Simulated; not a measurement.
# Phases of GaAs at 6.1 GPa

Structure types of GaAs are relaxed in primitive cells with their symmetry kept at 6.1 GPa, on PAW files; LAPW relaxes the small cells further and takes the PAW cell for the others (marked *). The enthalpy is E + pV at zero temperature, without zero-point motion. Only the types listed were tried, and differences under about 5 meV/atom are mesh noise. The real phase may be another.

Computed with an electronic-structure code; functional PBE, scalar-relativistic. Settings: Fermi–Dirac smearing of 0.05 eV, no spin polarisation. Methods: LAPW: all electrons, basis error target 0.5 meV/atom; PAW: frozen-core files, cutoff 420 eV.

k meshes: rocksalt 14×14×14, CsCl 14×14×14, zincblende 12×12×12, wurtzite 9×9×5, NiAs 10×10×6.

Task: Order the types by LAPW enthalpy, lowest first.
A. NiAs
B. CsCl
C. rocksalt
D. zincblende
E. wurtzite

Result: D (0 meV/atom), E (12 meV/atom), C (184 meV/atom), A (213 meV/atom), B (381 meV/atom).

```
start type            ends as          a, b, c (Å)  V (Å³/atom)  H − H(lowest), LAPW (meV/atom)  same, PAW
  rocksalt    rocksalt, Fm-3m  5.262, 5.262, 5.262        18.22                           183.8      183.4
      CsCl        CsCl, Pm-3m  3.279, 3.279, 3.279        17.62                           381.3      380.9
zincblende  zincblende, F-43m  5.589, 5.589, 5.589        21.83                             0.0        0.0
 wurtzite*   wurtzite, P6_3mc  3.938, 3.938, 6.499        21.81                            11.9       12.0
     NiAs*     NiAs, P6_3/mmc  3.679, 3.679, 6.266        18.36                           212.7      212.2
```

Task: Split the lead of zincblende over wurtzite into energy and pV.

Result: For wurtzite less zincblende: ΔE = +12.4 meV/atom, and p·ΔV = 6.1 GPa × -0.0124 Å³ × 6.242 meV/(GPa·Å³) = -0.5 meV/atom, together 11.9 meV/atom. zincblende wins by its internal energy, though it is the less dense.

Time and hardware: 10 timed runs behind this (inputs of 2 to 4 atoms) needed 13 s to 1.7 min of wall time each (median 49 s), on one thread of Arm Neoverse V2. Launch command: `dft run input.yaml --threads 1 --pin off --max-ram 3584MiB --backend cpu --events-out ev --progress --plain --runs-dir out`. The hosts were shared, and the program was a development build.
